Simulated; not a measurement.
# Li started on a Ti site in cubic perovskite SrTiO3, 40 atoms, charge 0

All numbers come from an electronic-structure code (PAW, plane waves, no spin–orbit coupling) at the single k point (¼, ¼, ¼) without its symmetry partners. The atoms were relaxed with PBEsol in a fixed cell; other functionals are single points on those atoms unless said otherwise. The valence top and gap of the host come from its small cell on a dense mesh, with the band extrema sought between the mesh points, lined up by the mean potential, PBEsol gap 1.85 eV, r²SCAN gap 2.29 eV.

Cell: a = 7.783 Å, b = 7.783 Å, c = 7.783 Å, α = 90.00°, β = 90.00°, γ = 90.00°.

Nearest atoms after relaxation, from the placed atom (for vacancies from the middle of the vacant sites): O at 1.98 Å, O at 1.98 Å, O at 1.98 Å, O at 2.01 Å, O at 2.01 Å, O at 2.01 Å, Sr at 3.21 Å, Sr at 3.28 Å.

Chemical potentials μ are those of reference phases of the elements at zero temperature by the same functional (the usual solids, diamond for C, grey Sn, and the molecules H2, N2, O2, F2, Cl2, Br2 and S8).

| functional | E(defect) − E(host) − Σ nμ + q·E_VBM (eV) | monopole (eV) | alignment (eV) | formation energy at E_F = VBM (eV) | moment (μB) | wall time, shared host |
| --- | --- | --- | --- | --- | --- | --- |
| PBEsol | 9.94 | 0.00 | 0.00 | 9.94 | 3.0 | 19 s on NVIDIA GB200 (relaxation) |

Question: Estimate the formation energy and moment that r²SCAN gives on these atoms.

Answer: 10.67 eV at E_F = VBM, moment 3.0 μB.

r²SCAN one-electron levels near the gap (the ten most localised at most), from the host's valence top:

```
level (eV)  spin  filling  atoms sharing it  element of the atom with most weight
     -0.16  down     0.00               6.6                                     O
     -0.14  down     0.00               6.4                                     O
```

PBEsol tends to spread a hole over several anions where a hybrid would trap it on one, and single points on PBEsol atoms lack that distortion.

All elements are taken at their own reference at once; growth conditions shift these energies, within the limits that competing phases set.

The ideal cubic host may itself distort, and that gain is in these energies.

One k point and a cell of this size can leave errors of several tenths of an eV in such numbers.
